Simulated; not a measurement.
Elements on the sites of an ideal bcc lattice, at a guessed lattice constant:

```xyz
16
Lattice="6.6100 0.0000 0.0000 0.0000 6.6100 0.0000 0.0000 0.0000 6.6100" Properties=species:S:1:pos:R:3 pbc="T T T"
Al    0.0000    0.0000    3.3050
Al    1.6525    1.6525    4.9575
Al    3.3050    3.3050    3.3050
Al    4.9575    4.9575    4.9575
Ti    0.0000    3.3050    0.0000
Ti    3.3050    0.0000    3.3050
Ti    4.9575    1.6525    1.6525
Ti    1.6525    4.9575    1.6525
Mo    0.0000    0.0000    0.0000
Mo    3.3050    0.0000    0.0000
Mo    4.9575    4.9575    1.6525
Mo    1.6525    4.9575    4.9575
Hf    1.6525    1.6525    1.6525
Hf    3.3050    3.3050    0.0000
Hf    0.0000    3.3050    3.3050
Hf    4.9575    1.6525    4.9575
```

Cell and atoms were relaxed without symmetry on coarser meshes and computed once more. These are results of DFT PBEsol, scalar-relativistic, plane waves, PAW, not measurements.

Cutoff 420 eV; k points 5×5×5 on the computed 16-atom cell (Γ-centred); Gaussian smearing, width 0.10 eV; no spin polarisation.

The relaxation ran on 2×2×2 (shifted) and then 3×3×4 k points with a smearing of 0.1 eV, from sites shaken by 0.02 Å.

What does the relaxation give?

A volume of 17.04 Å³/atom and no gap on the mesh. It lies 0.11 eV/atom below the elements' standard states (static lattices, no corrections for gases). The atoms leave their sites by 0.15 Å (root mean square) and 0.24 Å at most, and the cell stretches by up to 5.6 % at fixed volume.

```
CELL_PARAMETERS angstrom
6.31632 0.04577 0.01682
0.04469 6.83901 0.02874
0.01656 0.02852 6.31226
ATOMIC_POSITIONS crystal
Al 0.99197 0.98011 0.48943
Al 0.24506 0.22373 0.75568
Al 0.50496 0.52207 0.49178
Al 0.76180 0.76569 0.76719
Ti 0.00443 0.51272 0.99948
Ti 0.50750 0.96495 0.49732
Ti 0.75019 0.23654 0.24321
Ti 0.25352 0.77224 0.23910
Mo 0.00069 0.99218 0.01378
Mo 0.49773 0.98171 0.00474
Mo 0.75026 0.75868 0.23000
Mo 0.24518 0.77790 0.76162
Hf 0.25517 0.23584 0.25165
Hf 0.49424 0.50893 0.98957
Hf 0.00195 0.52114 0.50222
Hf 0.74594 0.22574 0.75181
```

Spin-orbit coupling is left out, which matters for the bands of heavy elements. Spin polarisation was left out, and a magnetic state may lie lower.

Cost: 2 runs of about 18 core-minutes in all (earlier runs that led there not counted), on Arm Neoverse V1 (shared hosts).